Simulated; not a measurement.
# AgCl: a single-point run

Aim: a sound single-point run of AgCl. The structure is shown as the input types it.

Computed with an electronic-structure code (density functional or hybrid calculation with the settings of its input, plane waves (as first typed), unless a step's input says otherwise).

4 further runs of the same task are left out: 1 for a known fault of the program, 3 that didn't finish.

**1. The starting structure**

Symmetry: Fm-3m, No. 225, cubic system. Conventional cell: a = 5.546 Å, b = 5.546 Å, c = 5.546 Å, α = 90.00°, β = 90.00°, γ = 90.00°. Around Ag (site symmetry m-3m) lie 6 Cl at 2.77 Å. Cl (site symmetry m-3m) has 6 Ag at 2.77 Å as nearest neighbours.

Structure file:

```cif
data_structure
_symmetry_space_group_name_H-M 'Fm-3m'
_symmetry_Int_Tables_number 225
_cell_length_a 5.5464
_cell_length_b 5.5464
_cell_length_c 5.5464
_cell_angle_alpha 90.000
_cell_angle_beta 90.000
_cell_angle_gamma 90.000
_cell_volume 170.62
loop_
_atom_site_label
_atom_site_type_symbol
_atom_site_symmetry_multiplicity
_atom_site_Wyckoff_symbol
_atom_site_fract_x
_atom_site_fract_y
_atom_site_fract_z
_atom_site_occupancy
Ag1 Ag 4 a 0.00000 0.00000 0.00000 1
Cl1 Cl 4 b 0.50000 0.00000 0.00000 1
```

**2. The calculation**

Contents of input.yaml:

```yaml
crystal:
  lattice:
    - [0.0, 2.7731838142, 2.7731838142]
    - [2.7731838142, 0.0, 2.7731838142]
    - [2.7731838142, 2.7731838142, 0.0]
  atoms:
    - { symbol: Ag, position: [0.0, 0.0, 0.0] }
    - { symbol: Cl, position: [0.5, 0.5, 0.5] }
kpoints:
  mp_grid: { grid: [6, 6, 6] }
hamiltonian:
  xc: pbe
scf:
  occupations: { method: fixed }
  n_extra_bands: 4
  max_iter: 100
output:
  forces: true
  stress: true
  eigenvalues: true
basis:
  ecutwfc: 160
```

Launch:

```
dft run input.yaml --threads 4 --pin off --max-ram 3686MiB --backend cpu --events-out ev --progress --plain --runs-dir out
```

**Question.** How will this run end, and is anything wrong with its input?

The run converged and reported no error, with warnings (cutoff below recommended, metallic iterate). Its log warns: «basis.ecutwfc = 160 eV is below the records' recommended 420 eV ...»

Look at the input: basis.ecutwfc is 160. The basis cutoff is far too low: the plane waves can't represent the orbitals near the cores. The potentials' recommended cutoff is 420 eV.

Run again and compare: delete basis.ecutwfc (the default then holds).

Run times: of two timed runs behind this (inputs of 2 atoms), the shorter took 0.69 s of wall time and the longer 0.98 s, on 4 threads (processor not recorded). For example: PBE single point, 0.98 s. The program was a development build.
